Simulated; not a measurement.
An input (plane waves, PAW) for YbB2 in the AlB2-type structure that has something wrong with it:

```yaml
crystal:
  lattice:
    - [3.229425460488, -2.88675942412e-11, 0.0]
    - [-1.614712730219, 2.796764488425, 0.0]
    - [0.0, 0.0, 3.846309828]
  atoms:
    - { symbol: yb, position: [0.0, 0.0, 0.0] }
    - { symbol: B, position: [0.3333333333333, 0.6666666666667, 0.5] }
    - { symbol: B, position: [0.6666666666667, 0.3333333333333, 0.5] }
basis:
  ecutwfc: 420
  ecutrho_ratio: 4
kpoints:
  mp_grid: { grid: [12, 12, 10] }
hamiltonian:
  xc: pbe
scf:
  occupations: { method: gaussian, width: 0.05 }
  max_iter: 80
output:
  forces: true
  stress: true
```

Launched as:
```sh
dft run input.yaml --threads 2 --pin off --max-ram 2662MiB --backend cpu --events-out ev --progress --plain --runs-dir out
```

Task: What is wrong with it?

Result: An unknown element. Against the sound input: crystal.atoms[0].symbol: "Yb" → "yb" (the cap on iterations is only a precaution).

What the program printed:

```
Error: YAML parse error: error: line 7 column 17: `yb` is not an element symbol (H … Og, case-exact)
```

The input was refused before any iteration. Cost: 0.02 s on 2 threads of Arm Neoverse V1, with other jobs on the host, peak memory 0.02 GiB. The run before the change (PBE, 420 eV, 12×12×10 mesh) gave:

| run | P (GPa) | gap on the mesh (eV) | cell moment (μB) | largest force component (eV/Å) |
| --- | --- | --- | --- | --- |
| sound | 0.0 | metal | – | 0.000 |

The start was a prototype's sites filled with these elements; the Crystallography Open Database holds the compound in this structure.

Of that run: Without a U the 4f levels of Yb lie too near the Fermi level, so their share of the states there, and what hangs on it, is overstated. Spin polarisation wasn't allowed in this run, so with an open shell this may not be the ground state.
